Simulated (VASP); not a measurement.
# GaN in VASP: one cell, several levels of theory

What does VASP give for GaN (zincblende), the cell held fixed? Runs: PBE, r2SCAN. The results are then set beside those of the unnamed code for the same cell.

The runs shown are made with VASP 6.6.1. PAW datasets, plane waves. Calculated at 0 K for a non-magnetic cell.

## Step 1: The cell

The cell comes from an earlier relaxation with r2SCAN in another program.

The symmetry is F-43m (No. 216, cubic); a = 4.498 Å in the conventional setting, 11.37 Å³ an atom. Near Ga stand 4 N at 1.95 Å; near N stand 4 Ga at 1.95 Å.

Structure file:

Space group F-43m (No. 216). a = 4.498 Å, b = 4.498 Å, c = 4.498 Å, α = 90.00°, β = 90.00°, γ = 90.00°
```
atom  site  symmetry       x       y       z
  Ga    4a      -43m  0.0000  0.0000  0.0000
   N    4d      -43m  0.2500  0.2500  0.7500
```

## Step 2: PBE at this geometry

The input, INCAR:

```
ENCUT = 520.000000
SIGMA = 0.020000
EDIFF = 1.00e-07
GGA = PE
PREC = Accurate
IBRION = -1
ISIF = 2
ISMEAR = -1
NBANDS = 16
NELM = 120
NSW = 0
LASPH = .TRUE.
LCHARG = .FALSE.
LWAVE = .FALSE.
LREAL = .FALSE.
```

The input, KPOINTS:

```
KPOINTS created by Atomic Simulation Environment
0
Gamma
10 10 10
0 0 0
```

The input, KPOINTS_OPT:

```
special points
6
Reciprocal
0.0000000000 0.0000000000 0.0000000000 1
-0.5000000000 -0.5000000000 0.0000000000 1
-0.3750000000 -0.3750000000 0.2500000000 1
-0.3750000000 0.0000000000 0.3750000000 1
0.0000000000 0.0000000000 0.5000000000 1
-0.5000000000 -0.2500000000 0.2500000000 1
```

The input, POSCAR:

```
Ga N
 1.0000000000000000
     0.0000000000000000    2.2489525410988409    2.2489525410988409
     2.2489525410988409    0.0000000000000000    2.2489525410988409
     2.2489525410988409    2.2489525410988409    0.0000000000000000
 Ga  N
   1   1
Cartesian
  0.0000000000000000 -0.0000000000000000  0.0000000000000000
  1.1244762705494205  1.1244762705494205  1.1244762705494205
```

The run uses the recommended PBE PAW datasets (18 valence electrons a neutral cell).

Started as:

```console
> mpirun -np 1 vasp_std
```

## Step 3: Single point with r2SCAN

The input, INCAR:

```
ENCUT = 520.000000
SIGMA = 0.010000
EDIFF = 1.00e-07
ALGO = Normal
METAGGA = R2SCAN
PREC = Accurate
IBRION = -1
ISIF = 2
ISMEAR = 0
NBANDS = 16
NELM = 120
NSW = 0
LASPH = .TRUE.
LCHARG = .FALSE.
LWAVE = .FALSE.
LREAL = .FALSE.
```

KPOINTS is that of step 2.

KPOINTS_OPT is that of step 2.

POSCAR is that of step 2.

What does the calculation give? Wanted: for each run, gap; pressure; the unnamed code: gap; the unnamed code: pressure.

**Answer**, as computed:

```
 level  gap (eV)  pressure (GPa)  unnamed: gap (eV)  unnamed: pressure (GPa)
   PBE      1.76            6.25              1.76                    6.22
r2SCAN      2.16            1.22              2.17                    0.00
```

What this shows: The gap spans 1.76 eV (PBE) to 2.16 eV (r2SCAN). A measured gap is 3.299 eV (direct; 0 K; a printed reference work, textbook). The misses are: PBE -1.54, r2SCAN -1.14 eV; r2SCAN comes nearest. The calculation is for fixed nuclei; the measurement holds lattice motion too. At this one volume the pressure spans 1.2 GPa (r2SCAN) to 6.2 GPa (PBE): PBE wants the largest cell and r2SCAN the smallest. The two programs agree on the gap within 0.02 eV, far less than the spread between functionals. The two codes have different PAW datasets and cutoffs.

**Sources of the measured values.**

A printed reference work, textbook reports, for a bulk crystal of GaN at 0 K: band gap 3.299 eV (direct).

Wall time of the runs with 2 atoms in the input: PBE single point, 18 s; r2SCAN single point, 68 s. They ran on one MPI rank of Intel Xeon Platinum 8488C. This isn't a like-for-like benchmark. The hosts were shared with other jobs.
